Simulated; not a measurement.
Input

```yaml
crystal:
  lattice:
    - [4.6869182364, 0.0, 0.0]
    - [-2.3434591182, 4.0589902582, 0.0]
    - [0.0, 0.0, 2.6096657432]
  atoms:
    - { symbol: W, position: [0.0, 1.0, 0.0] }
    - { symbol: W, position: [0.3333333333, 0.6666666667, 0.5] }
    - { symbol: W, position: [0.6666666667, 0.3333333333, 0.5] }
hamiltonian:
  xc: pbe
  pseudopotentials:
    kind: paw
    paw:
      W: "pseudopotentials/W.paw"
basis:
  ecutwfc: 420
  fft_grid_basis: typed
kpoints:
  mp_grid: { grid: [10, 10, 16], shift: [0, 0, 0] }
magnetization:
  spin_polarized: false
scf:
  occupations: { method: fermi_dirac, width: 0.1 }
```

Output

```
Engine: dft, x86_64-unknown-linux-gnu
Pseudopotentials: kind: paw
Pseudopotential: W, paw, valence charge 14, recommended cutoff 420 eV (normal) 
Functional definition: PBE
  parameter kappa = 0.804
  parameter beta = 0.06672455060314922
  exchange = pbe_x(kappa = kappa, mu = beta*pi^2/3)
  correlation = pbe_c(beta = beta)
Crystal: 3 atoms, lattice volume = 49.647 Å³
Basis set: ecut = 420 eV, 975 PW (Γ)
Bands: 26, of which v1, the nominal top of the filled ones, is band 21 counted from 1 (20 counted from 0)
Symmetry: 24 space group operations
Space group: P6/mmm (ITA 191), of the structure as read, at distance tolerance 3.7e-5 Å
k-points: 126 of 1600
Non-local potential: W, projectors of the file, l = 0: 3, l = 1: 2, l = 2: 2, l = 3: 1
PAW form: soft (Blöchl's): semilocal exchange-correlation on the pseudo side does not see the compensation charge
PAW one-centre angular grid: W, 590 points (default); XC on 64 Gauss nodes
Initial density: superposition of atomic densities (neutral atoms: chi_scale 0, normalization atom), corrected by the library's trained network
Initial wavefunctions: pseudopotential atomic-orbital guess
Functional: x = pbe(κ = 0.804, μ = 0.2195149727645171), c = pbe(β = 0.06672455060314922)
SCF iter   1: F=—  HF=-31152.900389 eV  |F-HF|=—  |Δ(HF+E_count)|=         —  Δρ=8.04e-3  dr2=2.30e-2  ethr=1.77e-3  ⟨swp⟩=5.0  Hψ=13166  notcnv=0
SCF iter   2: F=—  HF=-31152.898818 eV  |F-HF|=—  |Δ(HF+E_count)|=   1.57e-3  Δρ=4.95e-3  dr2=1.14e-2  ethr=5.49e-5  ⟨swp⟩=1.1  Hψ=4341  notcnv=0
SCF iter   3: F=—  HF=-31152.897338 eV  |F-HF|=—  |Δ(HF+E_count)|=   1.48e-3  Δρ=3.98e-4  dr2=4.71e-5  ethr=2.72e-5  ⟨swp⟩=2.1  Hψ=4039  notcnv=0
SCF iter   4: F=—  HF=-31152.897332 eV  |F-HF|=—  |Δ(HF+E_count)|=   6.27e-6  Δρ=1.14e-4  dr2=5.57e-6  ethr=1.12e-7  ⟨swp⟩=2.3  Hψ=5846  notcnv=0
SCF iter   5: F=—  HF=-31152.897332 eV  |F-HF|=—  |Δ(HF+E_count)|=   2.90e-8  Δρ=3.46e-5  dr2=6.89e-7  ethr=1.33e-8  ⟨swp⟩=2.5  Hψ=4703  notcnv=0
SCF iter   6: F=-31152.897332 eV  HF=-31152.897332 eV  |F-HF|=1.52e-8  |Δ(HF+E_count)|=   7.32e-8  Δρ=6.71e-6  dr2=2.37e-8  ethr=2.38e-10  ⟨swp⟩=2.8  Hψ=6716  notcnv=0
SCF 1 converged in 6 iterations: F = -31152.897332 eV  dr2 = 2.37e-8
SCF converged after 6 iterations
Free energy (F): -31152.897332 eV
Harris-Foulkes:  -31152.897332 eV  (|F-HF|=1.52e-8)
Internal energy: -31152.779897 eV  (E = F + TS)
E sigma→0 (E₀):  -31152.838615 eV
Entropy (-TS):   -0.117435 eV (-39.145 meV/atom)
Fermi energy:    21.329362 eV
--- Per-component energies (eV) ---
  E_band       = -285.089355
  E_kinetic    = 1347.987963
  E_local      = -1912.804771  (includes V_loc(G=0)·N_el)
  E_nonlocal   = 3.377546
  E_hartree    = 682.954836
  E_xc         = -799.313784
  E_vxc        = -714.448483  (∫ρ·V_xc dr)
  E_paw        = -25687.702934  (= ΣΔE_a)
  E_vpaw       = -375.111166  (= ΣTr[D̂ρ^β])
  E_aug_tail   = -0.000172  (compensation charges beyond the density's cutoff)
  E_ewald      = -4787.278582
  E_smearing   = -0.117435  (= −TS)
  E_closure    = 0.000000  (closes the sum)
  Σ components = -31152.897332   (vs F -31152.897332, Δ=0.00e0)
```

Launched by

```sh
dft run input.yaml --threads 1 --pin off --max-ram 3584MiB --backend cpu --events-out ev --progress --plain --runs-dir out
```

On 1 thread of Intel(R) Xeon(R) Platinum 8259CL CPU @ 2.50GHz (Skylake/Cascade Lake) (shared host) this took about 8.8 s of wall time and 8.4 s of CPU time.
